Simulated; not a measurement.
The calculation used an electronic-structure code, DFT PBE, scalar-relativistic, plane waves, PAW. Several structures of La4Hf2O were relaxed, and the powder pattern of one of them was computed from 10° to 70° in 2θ (λ = 1.5406 Å; lines under 1 % are left out).

Cu Kα1 powder pattern (kinematic, no thermal factors).
2θ (°) (relative intensity): 14.28 (16), 20.25 (11), 27.71 (100), 28.80 (25), 31.74 (1), 32.28 (80), 34.96 (43), 37.95 (40), 40.39 (4), 43.38 (9), 45.59 (12), 46.30 (20), 52.91 (30), 53.27 (5), 54.11 (15), 55.10 (31), 57.23 (4), 59.05 (17), 59.65 (8), 61.68 (5), 63.35 (8), 63.67 (10), 66.31 (5), 66.38 (4), 67.00 (2), 67.56 (1)

Task: Which structure gives it?
A. Space group P-3m1 (No. 164), trigonal, a = 3.516 Å, c = 17.740 Å. La on its first site has 3 O at 2.53 Å, 9 La at 3.52–3.64 Å and 3 La at 3.98 Å; Hf is surrounded by 3 Hf at 3.10 Å, 3 La at 3.43 Å and 6 Hf at 3.52 Å; around O lie 6 La at 2.53 Å; 1 more site not described.
B. Space group I-42m (No. 121), tetragonal, a = 8.762 Å, c = 5.634 Å. La is surrounded by 1 O at 2.35 Å, 4 Hf at 3.60–3.62 Å and 7 La at 3.70–3.92 Å; around Hf lie 2 Hf at 2.82 Å and 8 La at 3.60–3.62 Å; O has 4 La at 2.35 Å.
C. Space group R-3m (No. 166), trigonal, a = 3.525 Å, c = 53.327 Å. La on its first site is surrounded by 3 O at 2.54 Å, 9 La at 3.53–3.65 Å and 3 La at 4.03 Å; around Hf lie 3 Hf at 3.10 Å, 3 La at 3.40 Å and 6 Hf at 3.53 Å; O is surrounded by 6 La at 2.54 Å; 1 more site not described.

Result: B. Its strongest line, at 2θ = 27.71°, has d = λ/(2 sin θ) = 3.217 Å and is the (2 1 1) reflection of the conventional I-42m cell with a = 8.762 Å, c = 5.634 Å. The others have their strongest lines at 33.1° (A); 34.7° (C).

The cells needn't be stable.
